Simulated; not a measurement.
Computed with DFT PBE, scalar-relativistic, plane waves, PAW. All cells share a 420 eV cutoff and Γ-centred k meshes spaced about 0.3 Å⁻¹ or finer (0.25 for metals, 2π included). No spin polarisation.

All energies are static (0 K, no zero-point motion).

Compare these two cells of LiZr₄N, each relaxed at this level.

A.

```
Li Zr N
1.0
     3.19899    0.00000    0.00000
    -1.59949    2.77041    0.00000
     0.00000    0.00000   13.42290
Li Zr N
1 4 1
Direct
  0.00000 0.00000 0.00000
  0.66667 0.33333 0.40169
  0.33333 0.66667 0.59831
  0.66667 0.33333 0.79623
  0.33333 0.66667 0.20377
  0.00000 0.00000 0.50000
```

B.

```
Li Zr N
1.0
     1.59110    0.91862   13.55184
    -1.59110    0.91862   13.55184
     0.00000   -1.83725   13.55184
Li Zr N
1 4 1
Cartesian
  0.0000 0.0000 0.0000
  0.0000 0.0000 16.3216
  0.0000 0.0000 32.5690
  0.0000 0.0000 8.0865
  0.0000 0.0000 24.3339
  0.0000 0.0000 20.3278
```

Question: Which is lower in energy, and by how much?

Answer: A is lower, by 20 meV/atom. A has space group P-3m1 (No. 164), 19.8 Å³/atom and no gap on its mesh; B has space group R-3m (No. 166), 19.8 Å³/atom and no gap. In A, Li has 6 Li at 3.20 Å and 6 Zr at 3.30 Å; around Zr on its first site lie 3 N at 2.27 Å and 12 Zr at 3.20–3.24 Å; N is surrounded by 6 Zr at 2.27 Å; 1 more site not described. In B, Li is surrounded by 6 Li at 3.18 Å and 6 Zr at 3.32 Å; around Zr on its first site lie 9 Zr at 3.18–3.26 Å and 3 Li at 3.32 Å; around N lie 6 Zr at 2.26 Å; 1 more site not described. Both come from trial cells of a structure search.

For metals, differences of a few meV/atom aren't resolved. A magnetic state wasn't ruled out in cells without spin, among them R-3m. Trial moments fell under 0.15 μB along the way in P-3m1; another start might hold them. With atoms moved at random, A came back. B had no clear such test and can be a saddle point.

Wall time of the runs, where recorded: PBE single point (2 runs, 6 atoms), 45 to 73 s each on one thread; PBE cell relaxation (2 runs, 6 atoms), 3.1 to 9.9 min each on one thread; PBE phonon run, 40 min on 3 threads. They ran on AMD EPYC (Zen 3). Launch command of the longest: `dft run input.yaml --threads 3 --pin off --max-ram 7680MiB --backend cpu --events-out ev --progress --plain --runs-dir out`. This isn't a like-for-like benchmark. The hosts were shared, and the program was a development build.
